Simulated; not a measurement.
## ⁷¹Ga nuclear quadrupole resonance in Ga₂S₃ at a changed volume

Cell: an entry of the Crystallography Open Database (COD), relaxed with PBE at fixed cell and then changed (volume scaled by 0.98, ions relaxed).

Space group Cc (No. 9); a = 11.0325, b = 6.3521, c = 6.9739 Å, β = 121.17°.

| site | Wyckoff | site symmetry | x | y | z |
| --- | --- | --- | --- | --- | --- |
| Ga1 | 4a | 1 | 0.5412 | 0.9032 | 0.1234 |
| Ga3 | 4a | 1 | 0.1999 | 0.9314 | 0.1160 |
| S5 | 4a | 1 | 0.4905 | 0.5827 | 0.9796 |
| S7 | 4a | 1 | 0.3387 | 0.8978 | 0.5040 |
| S9 | 4a | 1 | 0.6789 | 0.0799 | 0.0099 |

One atom of each set is listed; the run and its k-mesh use a cell of 10 atoms with edges of 6.37, 6.37, 6.97 Å.

Level of theory: DFT, PBE, plane waves and PAW, scalar-relativistic, 420 eV cutoff, Γ-centred 8×8×7 k-points, Fermi–Dirac smearing 0.02 eV.

⁷¹Ga: I = 3/2, Q = 107.0 mb (year-2017 value). Static lattice, zero field.

(1) At which frequencies do the ⁷¹Ga NQR lines lie?

(2) And for Ga-69 (I = 3/2, Q = 171.0 mb) on Ga3?

Results:

(1) For I = 3/2 there is one line, ν = (|C_Q|/2)(1 + η²/3)^½.

```json
{"site": "Ga1", "atoms": "2", "V_zz (10²¹ V/m²)": "-5.38", "C_Q (MHz)": "-13.9", "η": "0.32", "line frequencies (MHz)": "7.07"}
{"site": "Ga3", "atoms": "2", "V_zz (10²¹ V/m²)": "-5.65", "C_Q (MHz)": "-14.6", "η": "0.18", "line frequencies (MHz)": "7.34"}
```

(2) C_Q scales with Q to -23.3 MHz, with lines at 11.7 MHz.

At Ga1 and Ga3 V_zz points along its shortest bond, to S (within 4°) in each case.

The relaxation (3 steps) took 56 s of wall time (3.6 min of CPU time) and 1.6 GiB at its peak, on 4 threads of Intel Xeon Platinum 8488C (Sapphire Rapids) (x86_64; 16 cores open to the job, memory cap 8.0 GiB, no GPU), a shared host with a load of 0.2 a core.
